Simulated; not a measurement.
Theory: DFT PBE, scalar-relativistic, plane waves, PAW. Settings: cutoff 420 eV, Γ-centred meshes spaced at most about 0.3 Å⁻¹, and about 0.25 Å⁻¹ or finer for metals (2π included), Gaussian smearing. No spin polarisation.

These are static total energies at zero pressure.

Two relaxed structures of Te4O:

A.

```
CELL_PARAMETERS angstrom
3.19634 0.00000 0.00000
0.00000 3.19634 0.00000
0.00000 0.00000 13.96370
ATOMIC_POSITIONS crystal
Te 0.00000 0.00000 0.14445
Te 0.00000 0.00000 0.85555
Te 0.00000 0.00000 0.63338
Te 0.00000 0.00000 0.36662
O 0.00000 0.00000 0.00000
```

B.

```
CELL_PARAMETERS angstrom
-3.26078 3.26078 3.15064
3.26078 -3.26078 3.15064
3.26078 3.26078 -3.15064
ATOMIC_POSITIONS crystal
Te 0.74205 0.25795 0.00000
Te 0.74205 0.74205 0.48409
Te 0.25795 0.74205 0.00000
Te 0.25795 0.25795 0.51591
O 0.00000 0.00000 0.00000
```

Problem. Which is lower in energy, and by how much?

Solution. A is lower, by 161 meV/atom. A has space group P4/mmm (No. 123), 28.5 Å³/atom and no gap on its mesh; B has space group I4/mmm (No. 139), 26.8 Å³/atom and no gap. Counting Te atoms around O (those within 1.25 times the shortest such distance or 1.15 times the sum of covalent radii), A has O 2 and B has O 4. Both come from invented guesses.

Weakly bound directions are ill-defined at this level, which has no dispersion term (P4/mmm), and this can change margins and order among such cells. Spin–orbit coupling, which can matter for Te, is left out. Cells relaxed within their symmetry can be saddle points.
